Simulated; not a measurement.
CuI (honeycomb monolayer) was relaxed with 5 functionals in a plane-wave code, cell and atoms free, the symmetry of the start kept (meshes: PBE 6×6×1, r2SCAN 6×6×1, PBEsol 6×6×1, LDA 6×6×1, HSE06 6×6×1). All values are calculated for a non-magnetic cell, which may be hypothetical.

The HSE06 result:
```cif
data_structure
_symmetry_space_group_name_H-M 'P 1'
_symmetry_Int_Tables_number 1
_cell_length_a 4.3882
_cell_length_b 4.3882
_cell_length_c 24.6000
_cell_angle_alpha 90.000
_cell_angle_beta 90.000
_cell_angle_gamma 120.000
_cell_volume 410.24
loop_
_atom_site_label
_atom_site_type_symbol
_atom_site_fract_x
_atom_site_fract_y
_atom_site_fract_z
_atom_site_occupancy
Cu1 Cu 0.33333 0.66667 0.33331 1
I1 I 0.66667 0.33333 0.33335 1
```
Periodic in the plane only; c spans the vacuum.

The sheet's in-plane cell has a = 4.388 Å, b = 4.388 Å (γ = 120.0°), and its outermost atoms lie 0.00 Å apart along the normal. Around Cu lie 3 I at 2.53 Å; around I lie 3 Cu at 2.53 Å.

Question: How does the cell change with r2SCAN?

Answer: a = 4.341 Å; the area differs by -2.2 % from HSE06's. Around Cu lie 3 I at 2.51 Å; around I lie 3 Cu at 2.51 Å.

Question: What lattice does PBE give?

Answer: a = 4.378 Å; the area differs by -0.5 % from HSE06's. Around Cu lie 3 I at 2.53 Å; around I lie 3 Cu at 2.53 Å.

Question: Held at the r2SCAN cell, what mean stress do LDA and PBE find, and does its sign point to their own minimum?

Answer: Yes. LDA -1.49 N/m, and its relaxed area is -4.8 % from r2SCAN's; PBE +0.48 N/m, and its relaxed area is +1.7 % from r2SCAN's. Compression counts positive, so a positive stress asks for a larger cell.

Timing: 7 timed runs behind this (inputs of 2 atoms) took 8.2 to 68 s of wall time each (median 11 s), on 2 threads of AMD EPYC 7R13 (Zen 3), plus one NVIDIA H100 GPU for 5 of the runs. For example: PBEsol relaxation, 8.2 s on one NVIDIA H100 GPU, with 2 threads; LDA relaxation, 10 s on one NVIDIA H100 GPU, with 2 threads; PBE band structure, 12 s on 2 threads; HSE06 relaxation, 68 s on one NVIDIA H100 GPU, with 2 threads. Each time covers all that its run computed. The hosts were shared, and the program was a development build.
